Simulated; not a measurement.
Input

```yaml
crystal:
  lattice:
    - [5.1219636997, 0.0, 0.0]
    - [0.0, 5.1219636997, 0.0]
    - [0.0, 0.0, 5.1219636997]
  atoms:
    - { symbol: Pd, position: [1.0, 0.0, 0.0], spin: 0.5 }
    - { symbol: Pd, position: [0.5, 0.5, 0.5], spin: 0.5 }
    - { symbol: Pd, position: [0.25, 1.0, 0.5], spin: 0.5 }
    - { symbol: Pd, position: [0.75, 0.0, 0.5], spin: 0.5 }
    - { symbol: Pd, position: [0.5, 0.25, 0.0], spin: 0.5 }
    - { symbol: Pd, position: [0.5, 0.75, 0.0], spin: 0.5 }
    - { symbol: Pd, position: [0.0, 0.5, 0.25], spin: 0.5 }
    - { symbol: Pd, position: [0.0, 0.5, 0.75], spin: 0.5 }
hamiltonian:
  xc: blyp
  pseudopotentials:
    kind: paw
    paw:
      Pd: "pseudopotentials/Pd.paw"
basis:
  ecutwfc: 420
  fft_grid_basis: typed
kpoints:
  mp_grid: { grid: [7, 7, 7], shift: [0, 0, 0] }
magnetization:
  spin_polarized: true
scf:
  occupations: { method: fermi_dirac, width: 0.05 }
output:
  write_density: true
  write_potential: true
  elf: true
  volumetric_format: npy
```

Output

```
Engine: dft, aarch64-unknown-linux-gnu
Pseudopotentials: kind: paw
Pseudopotential: Pd, paw, valence charge 18, recommended cutoff 420 eV (normal) 
Functional definition: BLYP
  parameter beta = 0.0042
  parameter a = 0.04918
  parameter b = 0.132
  parameter c = 0.2533
  parameter d = 0.349
  exchange = b88_x(beta = beta)
  correlation = lyp_c(a = a, b = b, c = c, d = d)
Crystal: 8 atoms, lattice volume = 134.372 Å³
Basis set: ecut = 420 eV, 2601 PW (Γ), exchange–correlation on 72×72×72 points (8 copies of the dense FFT grid, shifted against one another)
Bands: 89, of which v1, the nominal top of the filled ones, is band 72 counted from 1 (71 counted from 0)
Symmetry: 48 space group operations
Space group: Pm-3n (ITA 223), of the structure as read, at distance tolerance 5.1e-5 Å
Magnetic group: BNS 223.104 (UNI 1606), of the structure as read, at distance tolerance 5.1e-5 Å
k-points: 20 of 343
Non-local potential: Pd, projectors of the file, l = 0: 2, l = 1: 2, l = 2: 2, l = 3: 1
PAW form: soft (Blöchl's): semilocal exchange-correlation on the pseudo side does not see the compensation charge
PAW frozen core: Pd, regenerated for the run's functional, and the local potential with it (the file was generated under x = pbe(κ = 0.804, μ = 0.2195149727645171), c = pbe(β = 0.06672455060314922))
PAW one-centre angular grid: Pd, 590 points (default); XC on 64 Gauss nodes
Initial density: superposition of atomic densities (chi_scale 0.1, normalization cell)
Starting moments: Σ|m| = 4 μB on 8 of 8 sites
Initial wavefunctions: pseudopotential atomic-orbital guess
Functional: x = b88, c = lyp
SCF iter   1: F=—  HF=-55906.966990 eV  |F-HF|=—  |Δ(HF+E_count)|=         —  Δρ=7.99e-2 (↑7.99e-2 ↓5.87e-2)  dr2=2.67e1  dr2_m=2.57e-1  M=2.316 μB ∫|m|=2.412 μB  β_m=0.30  ethr=3.10e-3  ⟨swp⟩=5.3  Hψ=11870  notcnv=0  defer=141
spin=Collinear: Kerker preconditioning applied to the charge; magnetization (m = ρ↑ − ρ↓) channel mixes plain (no charge-response kernel on spin).
SCF iter   2: F=—  HF=-55902.093672 eV  |F-HF|=—  |Δ(HF+E_count)|=    4.87e0  Δρ=4.77e-2 (↑4.77e-2 ↓3.17e-2)  dr2=8.40e0  dr2_m=1.90e-1  M=1.990 μB ∫|m|=2.107 μB  β_m=0.30  ethr=3.10e-3  ⟨swp⟩=2.0  Hψ=6005  notcnv=0  defer=339
...
  E_ewald      = -20999.212113
  E_core_change = 0.694622  (= ΣΔE_core)
  E_smearing   = -0.118706  (= −TS)
  E_closure    = -0.000000  (closes the sum)
  Σ components = -55899.965702   (vs F -55899.965702, Δ=0.00e0)
--- Band table (eV; the first three rows and the last of 40) ---
  k-point 0 ↑: bands = ["-66.6361", "-66.6173", "-66.6173", "-66.6052", "-66.5946", "-66.5727", "-66.5727", "-66.5727", "-32.7503", "-32.7503", "-32.7246", "-32.3916", "-32.3916", "-32.3916", "-32.3605", "-32.3605", "-32.3605", "-32.2873", "-32.2873", "-32.2873", "-32.2138", "-32.2138", "-32.2138", "-32.2122", "-32.2122", "-32.2122", "-32.1947", "-32.1947", "-32.1947", "-32.1832", "-32.1832", "-32.1832", "10.9643", "12.4912", "12.4912", "13.1632", "13.3152", "13.3152", "13.3152", "13.5488", "13.9534", "13.9534", "13.9534", "14.0588", "14.0588", "14.0588", "14.3706", "14.3844", "14.3844", "14.5303", "14.5303", "15.0833", "15.0833", "15.0833", "15.6935", "15.6935", "15.6935", "15.8395", "15.8395", "15.8395", "15.9594", "15.9594", "15.9594", "16.2581", "16.2581", "16.4425", "16.4425", "16.8342", "16.8342", "16.8342", "17.0595", "17.0595", "17.0595", "19.5162", "19.5162", "19.5162", "20.8131", "20.8131", "21.0315", "25.5144", "25.5144", "25.8767", "25.8767", "25.8767", "26.2022", "26.7351", "26.7351", "26.7351", "27.0073"]
  k-point 1 ↑: bands = ["-66.6347", "-66.6177", "-66.6158", "-66.6053", "-66.5949", "-66.5748", "-66.5727", "-66.5727", "-32.7505", "-32.7412", "-32.7135", "-32.3908", "-32.3908", "-32.3828", "-32.3623", "-32.3623", "-32.3557", "-32.3083", "-32.2875", "-32.2875", "-32.2206", "-32.2206", "-32.2186", "-32.2113", "-32.2076", "-32.2076", "-32.1956", "-32.1921", "-32.1913", "-32.1913", "-32.1831", "-32.1831", "11.1031", "12.4736", "12.6036", "13.1198", "13.2071", "13.3408", "13.3408", "13.7660", "13.8155", "13.8770", "13.8770", "13.9635", "14.1447", "14.1447", "14.3149", "14.3977", "14.4435", "14.5962", "14.6948", "14.9370", "14.9370", "15.1799", "15.5290", "15.7072", "15.7241", "15.7241", "15.8172", "15.8172", "15.8348", "16.0742", "16.0742", "16.2385", "16.3839", "16.4040", "16.5360", "16.8774", "16.8905", "16.8905", "16.9899", "16.9899", "17.0624", "18.3827", "19.6354", "19.6354", "20.7740", "20.9108", "22.2355", "24.3164", "24.5298", "24.9233", "24.9233", "26.0482", "26.6506", "26.6506", "27.1281", "27.5909", "27.9949"]
  k-point 2 ↑: bands = ["-66.6310", "-66.6191", "-66.6114", "-66.6053", "-66.5956", "-66.5807", "-66.5727", "-66.5727", "-32.7502", "-32.7406", "-32.6567", "-32.3892", "-32.3892", "-32.3795", "-32.3659", "-32.3659", "-32.3592", "-32.3317", "-32.2878", "-32.2878", "-32.2316", "-32.2295", "-32.2295", "-32.2155", "-32.2089", "-32.2021", "-32.2021", "-32.1980", "-32.1861", "-32.1861", "-32.1827", "-32.1827", "11.4933", "12.4383", "12.8008", "12.9690", "13.3368", "13.3992", "13.3992", "13.5758", "13.7285", "13.7763", "13.7763", "13.9931", "14.2089", "14.2345", "14.2345", "14.4786", "14.5951", "14.7935", "14.8518", "14.8518", "14.8720", "15.1976", "15.3945", "15.4533", "15.5783", "15.5783", "15.7428", "15.7428", "15.8214", "16.2274", "16.2710", "16.2843", "16.2843", "16.3023", "16.7912", "16.7912", "16.8018", "16.9543", "17.0329", "17.0644", "17.1619", "17.1619", "19.9333", "19.9333", "20.6692", "20.8160", "23.1952", "23.2815", "23.6869", "23.6869", "24.6077", "26.3949", "26.9480", "26.9480", "27.4806", "28.6298", "29.1432"]
  k-point 19 ↓: bands = ["-66.6072", "-66.6056", "-66.6013", "-66.6013", "-66.6004", "-66.5913", "-66.5913", "-66.5902", "-32.5787", "-32.5787", "-32.5765", "-32.4786", "-32.4786", "-32.4781", "-32.3343", "-32.3325", "-32.3325", "-32.3315", "-32.3305", "-32.3305", "-32.2596", "-32.2580", "-32.2183", "-32.2183", "-32.2137", "-32.2100", "-32.2100", "-32.2063", "-32.2063", "-32.2041", "-32.2022", "-32.2022", "13.2518", "13.2518", "13.3187", "13.3717", "13.3877", "13.3877", "13.6813", "13.6943", "13.7745", "13.7745", "13.8218", "13.8218", "14.2713", "14.2913", "14.2913", "14.3876", "14.3876", "14.5486", "14.6318", "14.7151", "14.7151", "15.1127", "15.2690", "15.2690", "15.5511", "15.5511", "15.8000", "15.8347", "16.0191", "16.0191", "16.4153", "16.4240", "16.4240", "16.5161", "16.5161", "16.6718", "16.8039", "16.8039", "16.8214", "16.8214", "17.2328", "17.8418", "17.8418", "18.1804", "18.7913", "18.7913", "18.9542", "19.6583", "28.4827", "28.4827", "28.5296", "29.1988", "29.2335", "29.7322", "29.7322", "29.9499", "29.9499"]
```

Launched by

```sh
dft run input.yaml --threads 4 --pin off --max-ram 8192MiB --backend cpu --events-out ev --progress --plain --runs-dir out
```

On 4 threads of Arm Neoverse V1 (shared host) this took about 13 s of wall time and 49 s of CPU time, with 0.7 GiB at the peak.
